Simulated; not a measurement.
CaS, CsCl type, relaxed with r2SCAN. It is cubic, Pm-3m (No. 221); conventional cell a = 3.477 Å, 21.02 Å³ an atom. Ca has 8 S at 3.01 Å; S has 8 Ca at 3.01 Å.

The axes x, y and z are those of this cell:
```
Ca S
1.0
     3.47687    0.00000    0.00000
     0.00000    3.47687    0.00000
     0.00000    0.00000    3.47687
Ca S
1 1
Cartesian
  0.0000 0.0000 0.0000
  1.7384 1.7384 1.7384
```

Unstrained: PBE gives a direct gap of 1.337 eV at M. The r2SCAN gap is direct at M: 1.785 eV. With HSE06 the gap is 2.258 eV and direct, at M. Meshes: PBE 8×8×8, r2SCAN 8×8×8, HSE06 6×6×6. Strains are changes of length per length. After each strain the atoms were relaxed again with r2SCAN within the symmetry that the strain leaves, so tilts or polar shifts that break it weren't tested; points keep the names that they have in the unstrained zone. No spin polarisation and no zero-point or thermal motion; the cell was built from a prototype and may be hypothetical.

(1) For epitaxial +1.86 % in the plane normal to [111], how far does the free direction move, and what happens to the gap?

(2) Apply isotropic +2.85 % on every length. How far does the gap move, against the unstrained cell?

(3) Apply biaxial +3.6 % in x and y, z held. How far does the gap move, against the unstrained cell?

(4) Order the strained cells by their HSE06 gap, smallest first.
A. biaxial +3.6 % in x and y, z held
B. epitaxial +1.86 % in the plane normal to [111]
C. isotropic +2.85 % on every length

## Answers

(1) The normal strain at zero normal stress is -2.96 %, 1.59 of the in-plane strain with the sign turned. PBE: the gap goes from 1.337 to 1.360 eV (+0.023 eV). r2SCAN: the gap goes from 1.785 to 1.808 eV (+0.023 eV). HSE06: the gap goes from 2.258 to 2.282 eV (+0.024 eV).

(2) PBE: the gap goes from 1.337 to 1.416 eV (+0.079 eV). r2SCAN: the gap goes from 1.785 to 1.867 eV (+0.082 eV). HSE06: the gap goes from 2.258 to 2.326 eV (+0.068 eV). The r2SCAN energy rises by 28.8 meV an atom.

(3) PBE: the gap goes from 1.337 to 1.062 eV (-0.275 eV). r2SCAN: the gap goes from 1.785 to 1.499 eV (-0.286 eV). HSE06: the gap goes from 2.258 to 1.966 eV (-0.292 eV). The r2SCAN energy rises by 31.2 meV an atom.

(4) A (1.97 eV), B (2.28 eV), C (2.33 eV).

The meshes of the hybrids are coarse, so their gaps aren't converged to the digits shown.

Run times: 15 timed runs behind this (inputs of 2 atoms) took 0.55 to 37 s of wall time each (median 2.4 s), on 2 to 4 threads of AMD EPYC 7R43 (Zen 3) or Arm Neoverse V1. Among them: PBE single point (3 runs), 0.55 to 1 s each on 4 threads; PBE band structure, 0.93 s on 2 threads; PBE relaxation, 1.5 s on 2 threads; r2SCAN single point (4 runs), 1.3 to 2.5 s each on 2 to 4 threads; r2SCAN relaxation, 4.8 s on 2 threads; HSE06 single point (4 runs), 17 to 37 s each on 2 to 4 threads. The times give a sense of scale, and aren't a controlled comparison. The hosts were shared with other jobs. The program was a development build.
